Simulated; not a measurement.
Method: DFT PBE, scalar-relativistic, plane waves, PAW. Cutoff 420 eV, Γ-centred 12×12×4 mesh (6-atom cell), Gaussian smearing of 0.10 eV, no spin polarisation.

Formation energies are uncorrected and refer to the elements' standard structures at the same level. The references include grey tin.

Question: Give a relaxed trial structure of a trigonal metal made of Nb, Se and Sn, with a formation energy near −0.54 eV/atom and a density near 5.4 g/cm³, in a cell of 6 atoms. Its symmetry should be P-3m1 (No. 164).

Answer: NbSnSe4, space group P-3m1 (No. 164). Around Nb lie 6 Se at 2.65 Å; Sn is surrounded by 6 Se at 2.70 Å; around Se on its first site lie 3 Sn at 2.70 Å; Se on its second site has 3 Nb at 2.65 Å.

Space group P-3m1 (No. 164). a = 3.695 Å, b = 3.695 Å, c = 13.641 Å, α = 90.00°, β = 90.00°, γ = 120.00°
```json
{"atom": "Nb", "site": "1a", "symmetry": "-3m.", "x": "0.0000", "y": "0.0000", "z": "0.0000"}
{"atom": "Sn", "site": "1b", "symmetry": "-3m.", "x": "0.0000", "y": "0.0000", "z": "0.5000"}
{"atom": "Se", "site": "2d", "symmetry": "3m.", "x": "0.6667", "y": "0.3333", "z": "0.3789"}
{"atom": "Se", "site": "2d", "symmetry": "3m.", "x": "0.6667", "y": "0.3333", "z": "0.8843"}
```

- Volume per atom: 26.9 Å³
- Density: 5.4 g/cm³
- Energy over the elements: −0.54 eV/atom
- Gap on the 12×12×4 mesh of the 6-atom cell: 0 eV (a metal)

The structure comes from a proposed guess, relaxed at this level; another structure or a mixture of phases may lie lower. Other answers may fit too; this one was computed.

No dispersion correction is applied, so the spacing and binding between layers, chains or molecules are poorly described. An odd number of electrons in the primitive cell allows no gap without spin; a larger cell or a magnetic state could open one. The reference form of Se is held partly by dispersion forces, which this level lacks. Symmetry constrained the relaxation, so the result can be a saddle point.

Wall times with 6 atoms in the input, where recorded: PBE single point, 24 s; PBE cell relaxation (2 runs), 12 s to 5.4 min each. They ran on one thread of Arm Neoverse V1. Launch command: `dft run input.yaml --threads 1 --pin off --max-ram 2560MiB --backend cpu --events-out ev --progress --plain --runs-dir out`. The times give a sense of scale, and aren't a controlled comparison. The hosts were shared with other jobs. The program was a development build.
